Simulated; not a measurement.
Computed with DFT PBE, scalar-relativistic, plane waves, PAW. Cutoff 420 eV, Γ-centred meshes of about 0.25 Å⁻¹ or finer for metals and 0.3 Å⁻¹ for insulators (2π included), Gaussian smearing. No spin polarisation.

All energies are static (0 K, no zero-point motion).

Compare these two cells of Cs3TeP3, each relaxed at this level.

A.

```xyz
7
Lattice="7.0387 0.0000 0.0000 -3.5193 6.0957 0.0000 0.0000 0.0000 7.3416" Properties=species:S:1:pos:R:3 pbc="T T T"
Cs    0.0000    4.0638    6.8319
Cs    3.5193    2.0319    0.5138
Cs    0.0000    0.0000    3.7376
Te    0.0000    0.0000    0.0842
P     2.4343    2.6583    4.1966
P     3.5193    0.7790    4.1966
P     4.6043    2.6583    4.1966
```

B.

```xyz
7
Lattice="6.3312 0.0000 0.0000 -0.5866 6.7710 0.0000 -2.5654 -0.2610 7.2952" Properties=species:S:1:pos:R:3 pbc="T T T"
Cs    3.4561    2.9720    5.2569
Cs   -0.2769    3.5379    2.0383
Cs    3.1656    0.0000    0.0000
Te   -1.2827   -0.1305    3.6476
P     1.8987    5.8671    3.8903
P     1.2805    0.6429    3.4049
P     2.8723    3.3855    0.0000
```

Question: Which would you expect to be lower, and how large is the difference?

Answer: A is lower, by 260 meV/atom. A has space group P3m1 (No. 156), 45.0 Å³/atom and no gap on its mesh; B has space group P-1 (No. 2), 44.7 Å³/atom and no gap. Counting P or Te atoms around Cs (for each partner element, those within 1.25 times its shortest distance or 1.15 times the sum of covalent radii, where it is the nearest in units of that sum or under 1.3; a slash parts the counts of unlike sites), A has Cs 6/8/9 and B has Cs 7/8. A holds P–P units of three or more atoms (shortest 2.17 Å); B holds P–P pairs (shortest 2.02 Å). In A, Cs on its first site is surrounded by 3 P at 3.85 Å, 3 Te at 4.11 Å and 3 Cs at 4.19 Å; around Te lie 2 Cs at 3.65–3.69 Å and 6 Cs at 4.09–4.11 Å; P has 2 P at 2.17 Å, 2 Cs at 3.63 Å and 3 Cs at 3.85–3.89 Å; 2 more sites not described. In B, Cs on a site of symmetry 1 is surrounded by 4 P at 3.56–3.78 Å, 1 Te at 3.84 Å, 2 Cs at 4.09–4.17 Å, 1 Te at 4.13 Å and 1 P at 4.22 Å; around Te lie 2 P at 2.69 Å, 2 Cs at 3.84 Å, 2 P at 3.85 Å and 4 Cs at 4.11–4.13 Å; P on a site of symmetry 1 is surrounded by 1 P at 2.02 Å, 1 Te at 2.69 Å, 2 Cs at 3.56–3.69 Å, 1 Te at 3.85 Å and 3 Cs at 3.94–4.22 Å; 2 more sites not described. Both come from trial cells of a structure search.

These runs have no spin–orbit coupling, which can matter for Te. With atoms moved at random, A came back, yet its phonons dip to 21i cm⁻¹, so its stability is open. Other cells relaxed within their symmetry can be saddle points.

Wall time of the runs, where recorded: PBE phonon run, 6.8 min on 3 threads; PBE cell relaxation (2 runs, 7 atoms), 2.2 to 18 min each on one thread. They ran on Arm Neoverse V1. Launch command of the longest: `dft run input.yaml --threads 1 --pin off --max-ram 2560MiB --backend cpu --events-out ev --progress --plain --runs-dir out`. The times give a sense of scale, and aren't a controlled comparison. The hosts were shared, and the program was a development build.
